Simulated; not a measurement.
## Two states of Cs$_{2}$CrF$_{6}$

```yaml
crystal:
  lattice:
    - [6.47882, 0.00000, 0.00000]
    - [3.21319, 5.61220, 0.00000]
    - [0.00000, 0.00000, 19.50671]
  atoms:
    - { symbol: F, position: [0.28388, 0.31979, 0.43575] }
    - { symbol: F, position: [0.98807, 0.45456, 0.55035] }
    - { symbol: F, position: [0.03852, 0.03862, 0.55330] }
    - { symbol: F, position: [0.30762, 0.92410, 0.44591] }
    - { symbol: F, position: [0.42269, 0.05595, 0.54290] }
    - { symbol: F, position: [0.90080, 0.29349, 0.44560] }
    - { symbol: Cr, position: [0.18102, 0.15168, 0.49275] }
    - { symbol: Cs, position: [0.50652, 0.51789, 0.56425] }
    - { symbol: Cs, position: [0.81151, 0.86455, 0.44187] }
```

Single point with r2SCAN, with U_eff = 1.76 eV on Cr d (all-electron-ortho-atomic projectors), dipole correction along c with an applied field of 0.193 V/Å. Cutoff 500 eV, PAW datasets, 3×3×1 (shifted by 0.5, 0.5, 0 steps) k mesh, fermi-dirac filling (width 0.1 eV).

State A: Cr7 up (collinear spin). State B: no moments (no spin polarisation).

Task: Which state is lower, and how do they differ?

Result: State A is lower by 224.5 meV an atom at zero smearing; in free energy at this smearing B lies +219.0 meV an atom from A.

| state | free energy (meV/atom) | largest moment in a small sphere (μB) | net moment (μB/cell) | gap on mesh (eV) | pressure (GPa) | largest force (eV/Å) |
| --- | --- | --- | --- | --- | --- | --- |
| A | 0.0 | 1.41 | 2.00 | 1.65 | 1.1 | 10.97 |
| B | 219.0 | 0.00 | 0.00 | 0.56 | 1.0 | 10.43 |

Origin: a slab in vacuum, so it need not be a known compound. Caveats: the exchange-correlation potential is rough where the density is thin; an odd or shifted mesh can miss the band edges, so this level's true gap may be smaller; atoms or cell far from equilibrium; stress is the mean over slab and vacuum.

Run times: of two timed runs behind this (inputs of 9 atoms), the shorter needed 60 s of wall time and the longer 86 s, on 4 threads (processor not recorded). The program was a development build.
